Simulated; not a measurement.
All numbers below come from DFT PBE, scalar-relativistic, plane waves, PAW. All cells share a 420 eV cutoff and Γ-centred k meshes spaced at most about 0.3 Å⁻¹ (about 0.25 or finer for metals, 2π included). Collinear spin in cells that started with moments and kept them past the coarse steps, no spin elsewhere.

Temperature and zero-point effects are left out.

Two relaxed structures of PIr:

A. (no spin)

```xyz
2
Lattice="2.8976 0.0000 0.0000 0.0000 2.8976 0.0000 0.0000 0.0000 3.2674" Properties=species:S:1:pos:R:3 pbc="T T T"
P     1.4488    1.4488    1.6337
Ir    0.0000    0.0000    0.0000
```

B. (site moments under 0.1 μB)

```xyz
2
Lattice="3.0161 0.0000 0.0000 0.0000 3.0161 0.0000 0.0000 0.0000 3.0161" Properties=species:S:1:pos:R:3 pbc="T T T"
P     1.5080    1.5080    1.5080
Ir    0.0000    0.0000    0.0000
```

Question: Which is lower in energy, and by how much?

Answer: A is lower, by 21 meV/atom. A has the tetragonally distorted caesium chloride type, space group P4/mmm (No. 123), 13.7 Å³/atom and no gap on its mesh; B has the caesium chloride type, space group Pm-3m (No. 221), 13.7 Å³/atom and no gap. Counting P atoms around Ir (those within 1.25 times the shortest such distance or 1.15 times the sum of covalent radii, 1.27 where that leaves under three), A and B both have Ir 8. Even the lower one lies +0.16 eV/atom against the reference forms of the elements (uncorrected), so neither is stable at this level. Both come from invented guesses. A third cell relaxed alike, in F-43m, lies 0.56 eV/atom below the lower of the two.

These runs have no spin–orbit coupling, which can matter for Ir. Cells relaxed within their symmetry can be saddle points.

Cost: 3 of the runs behind this (PBE cell relaxation; inputs of 2 atoms) took 85 s to 1.7 min of wall time each, on one thread of Arm Neoverse N1. Launch command: `dft run input.yaml --threads 1 --pin off --max-ram 2560MiB --backend cpu --events-out ev --progress --plain --runs-dir out`. The hosts were shared with other jobs. The program was a development build.
